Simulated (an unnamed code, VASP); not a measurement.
## MgTe2: VASP beside the unnamed code

File INCAR:

```
SYSTEM = MgTe2
PREC     = Accurate       ! precision mode
ENCUT    = 520            ! plane-wave cutoff, eV
EDIFF    = 1E-6           ! SCF threshold, eV
ISMEAR   = -1             ! smearing method
SIGMA    = 0.05           ! smearing width, eV
LREAL    = .False.        ! projectors in reciprocal space
LASPH    = .True.         ! aspherical terms in the spheres
NELM     = 80             ! most SCF steps
ALGO     = Normal         ! electronic algorithm
ISIF     = 2              ! what is computed and relaxed
LWAVE    = .False.        ! write WAVECAR
LCHARG   = .False.        ! write CHGCAR
METAGGA  = R2SCAN         ! meta-GGA
LMIXTAU  = .True.       
NBANDS   = 14             ! bands
```

KPOINTS

```
regular mesh
0
Gamma
  5 5 5
  0 0 0
```

POSCAR

```
MgTe2
1.0
    4.6869400000      0.0000000000      0.0000000000
    0.0000000000      4.6869400000      0.0000000000
    0.0000000000      0.0000000000      4.1728300000
Mg Te
1 2
Direct
    0.5000000000      0.5000000000      0.5000000000
    0.0000000000      0.5000000000      0.0000000000
    0.5000000000      0.0000000000      0.0000000000
```

The input KPOINTS_OPT:

```
path GXMGZRAZ,XR,MA
20
line-mode
reciprocal
 0.0000000000  0.0000000000  0.0000000000  G
 0.0000000000  0.5000000000  0.0000000000  X

 0.0000000000  0.5000000000  0.0000000000  X
 0.5000000000  0.5000000000  0.0000000000  M

 0.5000000000  0.5000000000  0.0000000000  M
 0.0000000000  0.0000000000  0.0000000000  G

 0.0000000000  0.0000000000  0.0000000000  G
 0.0000000000  0.0000000000  0.5000000000  Z

 0.0000000000  0.0000000000  0.5000000000  Z
 0.0000000000  0.5000000000  0.5000000000  R

 0.0000000000  0.5000000000  0.5000000000  R
 0.5000000000  0.5000000000  0.5000000000  A

 0.5000000000  0.5000000000  0.5000000000  A
 0.0000000000  0.0000000000  0.5000000000  Z

 0.0000000000  0.5000000000  0.0000000000  X
 0.0000000000  0.5000000000  0.5000000000  R

 0.5000000000  0.5000000000  0.0000000000  M
 0.5000000000  0.5000000000  0.5000000000  A
```

Contents of input.yaml:

```yaml
crystal:
  lattice:
    - [4.68694, 0.0, 0.0]
    - [0.0, 4.68694, 0.0]
    - [0.0, 0.0, 4.17283]
  atoms:
    - { symbol: Mg, position: [0.5, 0.5, 0.5] }
    - { symbol: Te, position: [0.0, 0.5, 0.0] }
    - { symbol: Te, position: [0.5, 0.0, 0.0] }
hamiltonian:
  xc: r2scan
  pseudopotentials: { kind: paw }
kpoints:
  mp_grid: { grid: [5, 5, 5] }
  band_path:
    path:
      - [[0.0, 0.0, 0.0], [0.0, 0.5, 0.0], [0.5, 0.5, 0.0], [0.0, 0.0, 0.0], [0.0, 0.0, 0.5], [0.0, 0.5, 0.5], [0.5, 0.5, 0.5], [0.0, 0.0, 0.5]]
      - [[0.0, 0.5, 0.0], [0.0, 0.5, 0.5]]
      - [[0.5, 0.5, 0.0], [0.5, 0.5, 0.5]]
    npoints: 14
scf:
  occupations: { method: fermi_dirac, width: 0.05 }
  n_extra_bands: 7
output:
  forces: true
  stress: true
  eigenvalues: true
  fatbands: true
```

The cell was built by a generator and needn't be a form met in nature.

Alike in both runs: task band structure; functional r2SCAN; k mesh 5 × 5 × 5; occupations fermi-dirac, width 0.05 eV; no spin polarisation.

```csv
,VASP,unnamed code
version,VASP 6.6.1,unnamed code
potentials or method,"VASP PAW PBE potentials, release 64 (Mg, Te)",unnamed-code PAW
plane-wave cutoff (eV),520,500
valence electrons in the cell,14,42
```

|  | VASP | unnamed code | unnamed code less VASP |
| --- | --- | --- | --- |
| gap on the k mesh at the Fermi level (eV) | none | none | - |
| pressure (GPa) | -0.6 | -0.5 | +0.11 |
| largest component of the traceless stress (GPa) | 0.35 | 0.31 | -0.039 |

A gap of «none» marks a metal or a gap that the smearing closes. The two sets of potentials don't hold the same shells in valence.

Caveats: spin-orbit coupling is left out, which moves the levels of the heavy elements; the PAW data sets were made with another functional, which shifts forces and pressure a little (VASP); the PAW data sets come from PBE, with cores solved anew for the run's functional, which leaves a small shift of forces and pressure (unnamed code).

How long it took:

|  | VASP | unnamed code |
| --- | --- | --- |
| wall time | not given | 15 s |
| run on | 1 core | 2 threads |
| processor | AMD EPYC 9R14 (Zen 4) | Arm Neoverse V2 |
| launch command | `mpirun -np 1 vasp_std > vasp.out` | `dft run input.yaml --threads 2 --pin off --max-ram 5632MiB --backend cpu --events-out ev --progress --plain --runs-dir out` |

Each time is that of a single run on a host shared with other jobs, which can slow it. A run may also have computed things that aren't shown. The unnamed code was a development build. These times show the scale of the cost.
